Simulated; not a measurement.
# Sn4P3: the cost of one run

Method: DFT PBE, scalar-relativistic, plane waves, PAW.

1 further run of the same task is left out (set aside as unsound or not needed).

## (1) The structure to begin with

The structure is trigonal, space group R3m (No. 160). The conventional cell has a = 7.168 Å, b = 7.168 Å, c = 19.445 Å, α = 90.00°, β = 90.00°, γ = 120.00°. Sn (site symmetry m) is surrounded by 3 P at 2.62 to 2.69 Å. Sn (site symmetry 3m) has 1 P at 2.55 Å as nearest neighbours. P (site symmetry 3m) is surrounded by 4 Sn at 2.55 to 2.69 Å. Around P (site symmetry 3m) lie 3 Sn at 2.62 Å. P (site symmetry 3m) has 3 Sn at 2.64 Å as nearest neighbours.

Coordinates:

```
Sn P
1.0
     3.58410    2.06928    6.48163
    -3.58410    2.06928    6.48163
     0.00000   -4.13856    6.48163
Sn P
4 3
Direct
  0.70793 0.20403 0.70793
  0.20403 0.70793 0.70793
  0.70793 0.70793 0.20403
  0.65302 0.65302 0.65302
  0.78395 0.78395 0.78395
  0.95736 0.95736 0.95736
  0.45646 0.45646 0.45646
```

It is the end of an earlier relaxation with the same method, from a generated guess; it is a trial structure. At a tolerance of 0.05 Å it has space group R3m (No. 160); it has 41.20 Å³/atom, an uncorrected energy of +0.61 eV/atom over the elements.

## (2) Static run: bands, density of states and charges

Contents of input.yaml:

```yaml
crystal:
  lattice:
    - [3.5840965547, 2.0692791107, 6.4816296801]
    - [-3.5840965547, 2.0692791107, 6.4816296801]
    - [0.0, -4.1385582214, 6.4816296801]
  atoms:
    - { symbol: Sn, position: [0.7079336575, 0.2040270489, 0.7079336575] }
    - { symbol: Sn, position: [0.2040270489, 0.7079336575, 0.7079336575] }
    - { symbol: Sn, position: [0.7079336575, 0.7079336575, 0.2040270489] }
    - { symbol: Sn, position: [0.6530173311, 0.6530173311, 0.6530173311] }
    - { symbol: P, position: [0.7839505595, 0.7839505595, 0.7839505595] }
    - { symbol: P, position: [0.9573617643, 0.9573617643, 0.9573617643] }
    - { symbol: P, position: [0.4564634211, 0.4564634211, 0.4564634211] }
basis:
  ecutwfc: 420
kpoints:
  mp_grid: { grid: [6, 6, 6] }
  band_path:
    path:
      - [[0.0, 0.0, 0.0], [-0.5, -0.5, -0.5], [-0.5, -0.23461495, -0.76538505]]
      - [[-0.23461495, 0.23461495, -0.5], [0.0, 0.0, -0.5], [0.0, 0.0, 0.0], [0.0, 0.36730747, -0.36730747]]
      - [[-0.36730747, 0.0, -0.63269253], [-0.5, 0.0, -0.5], [0.0, 0.0, 0.0]]
    npoints: 14
hamiltonian:
  xc: pbe
scf:
  occupations: { method: gaussian, width: 0.1 }
  n_extra_bands: 17
output:
  forces: true
  stress: true
  eigenvalues: true
  populations: true
  dos: { projected: true, de: 0.02, nscf_kmesh: { grid: [8, 8, 8] } }
  bader: true
```

Run with:

```bash
> dft run input.yaml --threads 1 --pin off --max-ram 2560MiB --backend cpu --events-out ev --progress --plain --runs-dir out
```

Q: Estimate wall time and peak memory on 1 thread of Intel Xeon at 2.70GHz, shared host.

About 3.3 min, with a peak of 1.1 GiB.
